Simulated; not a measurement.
The elements of this relaxed trial crystal are hidden behind letters.

```
lattice vectors (Å)
   3.1027    0.0000    0.0000
  -1.5514    2.6871    0.0000
   0.0000    0.0000   11.6572
fractional positions
X 0.0000 0.0000 0.2741
X 0.6667 0.3333 0.4921
X 0.0000 0.0000 0.9826
X 0.3333 0.6667 0.7997
Z 0.3333 0.6667 0.3846
Z 0.3333 0.6667 0.1154
Z 0.6667 0.3333 0.1189
Q 0.0000 0.0000 0.6516
```

Level of theory: DFT PBE, scalar-relativistic, plane waves, PAW. Settings of the last relaxation (8-atom cell): 420 eV, 12×12×4 k points, Gaussian smearing of 0.10 eV, no spin polarisation.

* Space group: P3m1 (No. 156)
* Conventional cell: a = 3.103 Å, c = 11.657 Å
* Volume per atom: 12.15 Å³
* Density: 2.93 g/cm³
* Formation energy: +0.13 eV/atom
* Gap on the 12×12×4 mesh of the 8-atom cell: 0 eV (a metal)

Energies are uncorrected and count from the elements' standard states at the same level.

Question: X is a p-block element of period 3, Z is a p-block element of period 2 and Q is a p-block element of period 3. Which elements are they?

Answer: X = Al, Z = B, Q = P, so the formula is Al4B3P. Density times volume gives a mean mass of 2.93 × 12.15/1.6605 = 21.4 u per atom, and this set has 21.4 u. Al on its first site is surrounded by 3 B at 2.21 Å and 6 B at 2.55–2.58 Å; B on its first site has 6 Al at 2.19–2.21 Å; P is surrounded by 6 Al at 2.49–2.58 Å; 5 more sites not described. Other sets within the hints have nearly the same mass, so mass alone doesn't settle it; this one was computed.

Symmetry constrained the relaxation, so the result can be a saddle point. Another cell of the same search, in P-3m1, lies 104 meV/atom lower, so this cell isn't the stable form at this level.

Timing: 3 of the runs behind this (PBE cell relaxation; inputs of 8 to 16 atoms) took 27 s to 2.1 min of wall time each, on one thread of Arm Neoverse V1. Launch command: `dft run input.yaml --threads 1 --pin off --max-ram 2560MiB --backend cpu --events-out ev --progress --plain --runs-dir out`. The hosts were shared, and the program was a development build.
